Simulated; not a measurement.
A relaxed cell of AlCu₃ is given with its symmetry left out. The cell was found from a structure generator's guess, not taken from experiment.

Level of theory: DFT PBE, scalar-relativistic, plane waves, PAW. Cutoff 420 eV, Γ-centred mesh, Gaussian smearing, no spin polarisation.

```yaml
crystal:
  lattice:
    - [4.11421, 2.37534, 0.86517]
    - [-4.11421, 2.37534, 0.86517]
    - [0.00000, -4.75068, 0.86517]
  atoms:
    - { symbol: Al, position: [0.00000, 0.00000, 0.00000] }
    - { symbol: Cu, position: [0.50000, 0.50000, 0.00000] }
    - { symbol: Cu, position: [0.00000, 0.50000, 0.50000] }
    - { symbol: Cu, position: [0.50000, 0.00000, 0.50000] }
```

Formation energies are uncorrected and refer to the elements' standard structures at the same level.

Q: What space group does it have?

A: R-3m (No. 166), with Al and Cu ordered on bcc sites. Conventional cell: a = 8.228 Å, c = 2.596 Å. Al is surrounded by 6 Cu at 2.53 Å, 2 Al at 2.60 Å and 6 Cu at 2.94 Å; Cu has 2 Al at 2.53 Å, 6 Cu at 2.53–2.60 Å, 2 Al at 2.94 Å and 4 Cu at 2.94 Å.

Q: How far does it lie from the elements in energy?

A: −0.10 eV/atom. Whether it is stable depends on the other phases of the system, which aren't compared here.

Q: Is it a metal?

A: Yes, bands cross the Fermi level on the 18×18×18 mesh.

The last run used an 18×18×18 mesh for its 4-atom cell and Gaussian smearing of 0.10 eV. A structure relaxed within its symmetry needn't be a true minimum.

Wall times with 4 atoms in the input, where recorded: PBE single point, 2 s; PBE cell relaxation (2 runs), 12 s to 2 min each. They ran on one thread of Intel Xeon 6975P-C (Granite Rapids). Launch command: `dft run input.yaml --threads 1 --pin off --max-ram 2560MiB --backend cpu --events-out ev --progress --plain --runs-dir out`. The times give a sense of scale, and aren't a controlled comparison. The hosts were shared, so the times are rough. The program was a development build.
